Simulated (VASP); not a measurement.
# LiF: RPA pressure from two volumes

LiF, Fm-3m (no. 225), 2 atoms in the cell. PBE, RPA total energies; PAW potentials F_GW, Li_sv_GW (PBE set).

k mesh of the exchange step: 10 × 10 × 10; Volumes (share of the given one): 0.97, 1.03; Procedure: DFT and exact exchange, then all-in-one ACFDT.

## Input

INCAR.step1:
```
SYSTEM = LiF
  ISMEAR = 0
  SIGMA = 0.05
  EDIFF = 1E-8
  PREC = Accurate
  LASPH = .TRUE.
  LREAL = .FALSE.
  LCHARG = .FALSE.
  ENCUT = 800
  GGA = PE
  LWAVE = .TRUE.
  ALGO = Normal
  KPAR = 4
```

INCAR.step2, as INCAR.step1 but for:
```
- LWAVE = .TRUE.
- ALGO = Normal
+ ALGO = Eigenval
+ NELM = 1
+ LWAVE = .FALSE.
+ PRECFOCK = Fast
+ LHFCALC = .TRUE.
+ AEXX = 1.0
+ ALDAC = 0.0
+ AGGAC = 0.0
+ HFRCUT = -1
```

INCAR.step3:
```
SYSTEM = LiF
  ISMEAR = 0
  SIGMA = 0.05
  EDIFF = 1E-8
  PREC = Accurate
  LASPH = .TRUE.
  LREAL = .FALSE.
  LCHARG = .FALSE.
  ENCUT = 800
  GGA = PE
  ALGO = ACFDT
  NOMEGA = 16
  LWAVE = .FALSE.
  PRECFOCK = Fast
  ESF_SPLINES = .TRUE.
```

KPOINTS.step1:
```
Automatic mesh
0
Gamma
  10 10 10
  0 0 0
```

KPOINTS.step3:
```
Automatic mesh
0
Gamma
  3 3 3
  0 0 0
```

POSCAR.step1:
```
LiF
1.0
    0.0000000000      1.9936551747      1.9936551747
    1.9936551747      0.0000000000      1.9936551747
    1.9936551747      1.9936551747      0.0000000000
F Li
1 1
Direct
    0.5000000000      0.5000000000      0.5000000000
    0.0000000000      0.0000000000      0.0000000000
```

POSCAR.step4:
```
LiF
1.0
    0.0000000000      2.0339418910      2.0339418910
    2.0339418910      0.0000000000      2.0339418910
    2.0339418910      2.0339418910      0.0000000000
F Li
1 1
Direct
    0.5000000000      0.5000000000      0.5000000000
    0.0000000000      0.0000000000      0.0000000000
```

Commands (each step's output is kept before the next begins):
```
cat potpaw_PBE.64/F_GW/POTCAR potpaw_PBE.64/Li_sv_GW/POTCAR > POTCAR
cp INCAR.step1 INCAR
cp KPOINTS.step1 KPOINTS
cp POSCAR.step1 POSCAR
mpirun -np 4 vasp_std > vasp.out
cp INCAR.step2 INCAR
mpirun -np 4 vasp_std > vasp.out
rm WAVECAR CHG
cp INCAR.step3 INCAR
cp KPOINTS.step3 KPOINTS
mpirun -np 4 vasp_std > vasp.out
rm WAVECAR CHG
cp INCAR.step1 INCAR
cp KPOINTS.step1 KPOINTS
cp POSCAR.step4 POSCAR
mpirun -np 4 vasp_std > vasp.out
cp INCAR.step2 INCAR
mpirun -np 4 vasp_std > vasp.out
rm WAVECAR CHG
cp INCAR.step3 INCAR
cp KPOINTS.step3 KPOINTS
mpirun -np 4 vasp_std > vasp.out
```

## Result

- RPA pressure (GPa): -0.6
- Volumes (Å³/atom): 7.924, 8.414
- Energy, smaller less larger volume (meV/atom): -1.9
- Pressure with exact exchange and no correlation (GPa): -1.8
- Pressure from correlation alone (GPa): 1.1
- Pressure in PBE (GPa): 2.1

The pressure is the energy difference between the two volumes (0.97 and 1.03 of the given one) over their difference.

VASP 6.6.1 took 428 s on 4 cores (Intel Xeon Platinum 8488C (Sapphire Rapids)), a shared host.
